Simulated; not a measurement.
Computed with DFT PBE, scalar-relativistic, plane waves, PAW. All cells share a 420 eV cutoff and Γ-centred k meshes spaced at most about 0.3 Å⁻¹ (about 0.25 or finer for metals, 2π included). No spin polarisation.

Each guess is relaxed in cell and atoms at zero pressure, on a coarse mesh first where it starts far from rest and then on a converged one. The steps can't lower the symmetry of the start, but it can rise. Energies are static (0 K, no zero-point motion).

Two unrelaxed guesses for Zr2BN3:

Guess 1.

Space group P-4m2 (No. 115). a = 3.187 Å, b = 3.187 Å, c = 7.033 Å, α = 90.00°, β = 90.00°, γ = 90.00°
```tsv
atom	site	symmetry	x	y	z
Zr	2g	2mm.	0.0000	0.5000	0.7365
B	1a	-4m2	0.0000	0.0000	0.0000
N	1b	-4m2	0.5000	0.5000	0.0000
N	2g	2mm.	0.0000	0.5000	0.3835
```

Guess 2.

Space group P6/mmm (No. 191). a = 5.289 Å, b = 5.289 Å, c = 2.696 Å, α = 90.00°, β = 90.00°, γ = 120.00°
```
atom  site  symmetry       x       y       z
  Zr    2c      -6m2  0.3333  0.6667  0.0000
   B    1a     6/mmm  0.0000  0.0000  0.0000
   N    3g       mmm  0.5000  0.0000  0.5000
```

Problem. Which guess leads to the lower structure, and by how much?

Solution. Guess 1 ends lower, by 0.32 eV/atom. Guess 1: P-4m2 at 11.9 Å³/atom → P-4m2 at 10.6 Å³/atom; Guess 2: P6/mmm at 10.9 Å³/atom → P6/mmm at 13.6 Å³/atom. The shortest distance is 2.17 Å (B–N) in the end of guess 1 and 2.20 Å (Zr–N) in the end of guess 2. End of guess 1. Conventional cell: a = 3.065 Å, c = 6.764 Å. Zr is surrounded by 5 N at 2.21–2.32 Å, 2 B at 2.51 Å, 2 N at 2.51 Å and 4 Zr at 3.07 Å; B is surrounded by 4 N at 2.17 Å and 4 Zr at 2.51 Å; N on a site of symmetry -4m2 has 4 B at 2.17 Å and 4 Zr at 2.51 Å; 1 more site not described. End of guess 2. Conventional cell: a = 5.641 Å, c = 2.961 Å. Zr is surrounded by 6 N at 2.20 Å, 2 Zr at 2.96 Å, 3 Zr at 3.26 Å and 3 B at 3.26 Å; B has 2 B at 2.96 Å, 12 N at 3.19 Å and 6 Zr at 3.26 Å; N has 4 Zr at 2.20 Å, 6 N at 2.82–2.96 Å and 4 B at 3.19 Å.

Cells without such a test can be saddle points. Shaken at random and relaxed again, the end of guess 1 falls into a cell with space group Amm2 (No. 38), 0.63 eV/atom lower and the lowest form computed, so it is a saddle point or a shallow minimum. Some types were kept out of the candidates beforehand, so the set may lack a known form.
